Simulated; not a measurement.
A calculation with the program of Hg2O (ASE script, structure from a CIF):

The input run.py:

```python
import json

import ase.io
import numpy as np

import dft as az

atoms = ase.io.read("Hg2O.cif")
atoms.info.pop("occupancy", None)

calculation = (
    az.Crystal.from_ase(atoms)
    .calculation()
    .kpoints(5, 5, 2)
    .functional("r2scan", dispersion="rvv10")
    .pseudopotentials(kind="paw", partial_waves="polarizable")
    .occupations(method="fermi_dirac", width=0.05)
    .relax(force_tolerance=0.01, max_steps=40, cell=True, stress_tolerance=0.05)
    .density()
    .potential()
    .output_files(volumetric_format="npy")
    .electron_localization_function()
    .forces()
    .stress()
)
outcome = calculation.run(threads=2, events_out="events.jsonl")

report = outcome.report
for line in open("events.jsonl"):
    event = json.loads(line)
    if event["event"] == "scf_iter":
        d = event["data"]
        print(f"SCF {d['iter']:3d}  HF = {d['harris_foulkes_ev']:.6f} eV  dr2 = {d['dr2_ev']:.2e} eV")
    elif event["event"] in ("relax_step", "md_step"):
        d = event["data"]
        print(f"{event['event']} {d['step']:3d}  E = {d['lagrangian_ev']:.6f} eV")
np.set_printoptions(precision=5, suppress=True, linewidth=110)
print("converged:", report["converged"], "after", report["n_iterations"], "iterations")
print(f"free energy {report['free_energy_ev']:.6f} eV, Fermi level {report['fermi_energy_ev']:.4f} eV")
for key in ("band_edges_ev", "magnetization_mub", "site_moments_mub", "site_moments_nc_mub", "forces_ev_ang",
                "stress_gpa", "kpoints_frac", "eigenvalues_ev"):
    if report.get(key) is not None:
        print(key, np.array(report[key]), sep="\n")
```

Contents of Hg2O.cif:

```cif
data_Hg2O
_cell_length_a 3.62109642
_cell_length_b 3.62109642
_cell_length_c 10.44639640
_cell_angle_alpha 90.00000000
_cell_angle_beta 90.00000000
_cell_angle_gamma 90.00000000
_space_group_name_H-M_alt 'P4_2/nmc'
_space_group_name_Hall 'P 4n 2n -1n'
_space_group_IT_number 137
loop_
_space_group_symop_operation_xyz
'x,y,z'
'-y+1/2,x+1/2,z+1/2'
'-x,-y,z'
'y+1/2,-x+1/2,z+1/2'
'x+1/2,-y+1/2,-z+1/2'
'-y,-x,-z'
'-x+1/2,y+1/2,-z+1/2'
'y,x,-z'
'-x+1/2,-y+1/2,-z+1/2'
'y,-x,-z'
'x+1/2,y+1/2,-z+1/2'
'-y,x,-z'
'-x,y,z'
'y+1/2,x+1/2,z+1/2'
'x,-y,z'
'-y+1/2,-x+1/2,z+1/2'
loop_
_atom_site_label
_atom_site_type_symbol
_atom_site_symmetry_multiplicity
_atom_site_Wyckoff_symbol
_atom_site_fract_x
_atom_site_fract_y
_atom_site_fract_z
_atom_site_occupancy
Hg1 Hg 4 d 0.5000000000 0.0000000000 0.1367975900 1
O1 O 2 b 0.0000000000 0.0000000000 0.5000000000 1
```

Potentials or basis: built-in PAW polarizable.

Command:

```bash
$ python run.py
```

The cell isn't the ideal one: as made, not relaxed: species swapped into the HgI2 type (P4_2/nmc, No. 137).

The cell was built by a generator and needn't be a form met in nature.

Q: Write the same calculation in another form: native input, structure typed inline.

A: As run:

The input input.yaml:

```yaml
crystal:
  lattice:
    - [3.62109642, 0.0, 0.0]
    - [0.0, 3.62109642, 0.0]
    - [0.0, 0.0, 10.4463964]
  atoms:
    - { symbol: Hg, position: [0.5, 0.0, 0.13679759] }
    - { symbol: Hg, position: [0.5, 0.0, 0.63679759] }
    - { symbol: Hg, position: [0.0, 0.5, 0.36320241] }
    - { symbol: Hg, position: [0.0, 0.5, 0.86320241] }
    - { symbol: O, position: [0.0, 0.0, 0.5] }
    - { symbol: O, position: [0.5, 0.5, 0.0] }
hamiltonian:
  xc: r2scan
  pseudopotentials: { kind: paw, partial_waves: polarizable }
  dispersion: rvv10
kpoints:
  mp_grid: { grid: [5, 5, 2] }
scf:
  occupations: { method: fermi_dirac, width: 0.05 }
output:
  forces: true
  stress: true
relax:
  f_tol: 0.01
  max_steps: 40
  cell: { stress_tol: 0.05 }
```

Potentials or basis: built-in PAW polarizable.

Launch:

```bash
$ dft run input.yaml --threads 2 --pin off --max-ram 5120MiB --backend cpu --events-out ev --progress --plain --runs-dir out
```

Both were run:

|  | ASE script, structure from a CIF | native input, structure typed inline |
| --- | --- | --- |
| Relaxed volume | 18.21 Å³/atom | 18.21 Å³/atom |
| Relaxed cell | a = 3.371 Å, b = 3.371 Å, c = 9.614 Å, α = 90.00°, β = 90.00°, γ = 90.00° | a = 3.371 Å, b = 3.371 Å, c = 9.614 Å, α = 90.00°, β = 90.00°, γ = 90.00° |
| Space group after relaxing (to 0.05 Å) | P4_2/nmc (No. 137) | P4_2/nmc (No. 137) |
| Energy gained by relaxing | 191.9 meV/atom | 191.9 meV/atom |
| Ionic steps | 7 | 7 |
| Pressure after relaxing | 0.0 GPa | 0.0 GPa |
| Largest force after relaxing | 0.005 eV/Å | 0.005 eV/Å |

Keys that steer only the numerical path or the files written may differ.

Caveat: the volume moved by over 15 %; the plane-wave basis is chosen anew once the cell has moved, so the energies of steps on either side of that aren't comparable; the PAW data sets come from PBE, with cores solved anew for the run's functional, which leaves a small shift of forces and pressure.

Run times: of two timed runs behind this (inputs of 6 atoms), the shorter needed 75 s of wall time and the longer 84 s, on 2 threads of Arm Neoverse V1. The hosts were shared with other jobs. The program was a development build.
